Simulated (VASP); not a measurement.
# A VASP 6.6.1 single-point calculation on Li$_{2}$S

INCAR

```
SIGMA = 0.01
LREAL = .FALSE.
METAGGA = TPSS
ALGO = Normal
NELM = 71
NSW = 0
ENCUT = 520
NBANDS = 13
PREC = Accurate
LASPH = .TRUE.
EDIFF = 1E-7
LCHARG = .FALSE.
MAGMOM = 1 -1 1
LWAVE = .FALSE.
ISIF = 2
ISPIN = 2
IBRION = -1
ISMEAR = 0
```

KPOINTS

```
KPOINTS created by Atomic Simulation Environment
0
Monkhorst-Pack
8 8 8
0 0 0
```

POSCAR

```
S  Li
 1.0000000000000000
     0.0000000000000000    2.7030295057000000    2.7030295057000000
     2.7030295057000000    0.0000000000000000    2.7030295057000000
     2.7030295057000000    2.7030295057000000    0.0000000000000000
 S   Li
   1   2
Cartesian
  0.0000000000000000  0.0000000000000000  0.0000000000000000
  1.3515147528500000  1.3515147528500000  1.3515147528500000
  4.0545442585500000  4.0545442585500000  4.0545442585500000
```

The recommended PBE PAW datasets give the neutral cell 12 valence electrons.

Command

```
mpirun -np 1 vasp_std
```

OSZICAR

```
N       E                     dE             d eps       ncg     rms          rms(c)
DAV:   1     0.399043054827E+02    0.39904E+02   -0.51396E+03  3120   0.890E+02
DAV:   2    -0.197196351305E+03   -0.23710E+03   -0.19404E+03  5846   0.243E+02
DAV:   3    -0.377850043348E+03   -0.18065E+03   -0.16454E+03  5293   0.283E+02
DAV:   4    -0.397009386647E+03   -0.19159E+02   -0.18218E+02  5403   0.113E+02
DAV:   5    -0.398337987018E+03   -0.13286E+01   -0.12883E+01  5950   0.266E+01    0.619E+01
DAV:   6     0.166400537765E+03    0.56474E+03   -0.16815E+04  4136   0.105E+03    0.931E+01
DAV:   7    -0.291751457857E+02   -0.19558E+03   -0.38273E+02  4637   0.140E+02    0.257E+01
DAV:   8    -0.272141212505E+02    0.19610E+01   -0.35081E+01  4419   0.395E+01    0.212E+01
DAV:   9    -0.209849240451E+02    0.62292E+01   -0.19720E+01  3911   0.367E+01    0.164E+01
DAV:  10    -0.181775240370E+02    0.28074E+01   -0.50722E+00  4528   0.130E+01    0.104E+01
...
DAV:  63    -0.205043337890E+02   -0.24072E+00   -0.36343E+00  4267   0.118E+01    0.125E+01
DAV:  64    -0.199603510259E+02    0.54398E+00   -0.49545E+00  5396   0.155E+01    0.153E+01
DAV:  65    -0.192593349977E+02    0.70102E+00   -0.33007E+00  4844   0.156E+01    0.138E+01
DAV:  66    -0.165711519084E+02    0.26882E+01   -0.21463E+01  3633   0.252E+01    0.671E+00
DAV:  67    -0.182037874977E+02   -0.16326E+01   -0.26393E+01  4186   0.406E+01    0.438E+00
DAV:  68    -0.185514001025E+02   -0.34761E+00   -0.16716E+01  4279   0.300E+01    0.637E+00
DAV:  69    -0.979545373836E+03   -0.96099E+03   -0.94159E+03  4221   0.278E+01    0.102E+02
DAV:  70    -0.141892504758E+02    0.96536E+03   -0.46617E+03  3788   0.268E+02    0.105E+01
DAV:  71    -0.186630632645E+02   -0.44738E+01   -0.11676E+01  4580   0.257E+01
   1 F= -.18663063E+02 E0= -.18663063E+02  d E =-.135501E-29  mag=    -0.0023
```

Standard output (part)

```
POSCAR found type information on POSCAR S Li
 POSCAR found :  2 types and       3 ions
 LDA part: xc-table for (None), standard interpolation
 POSCAR, INCAR and KPOINTS ok, starting setup
 WAVECAR not read
 entering main loop
|     The electronic self-consistency was not achieved in the given           |
|     number of steps (NELM). The forces and other quantities evaluated       |
|     might not be reliable so examine the results carefully. If you find     |
|     spurious results, we suggest increasing NELM, if you were close to      |
|     convergence or switching to a different ALGO or adjusting the           |
|     density mixing parameters otherwise.                                    |
```

It didn't converge.

The run took about 14 min on one core of a shared host (Intel Xeon Platinum 8488C) and held 0.21 GiB at most.
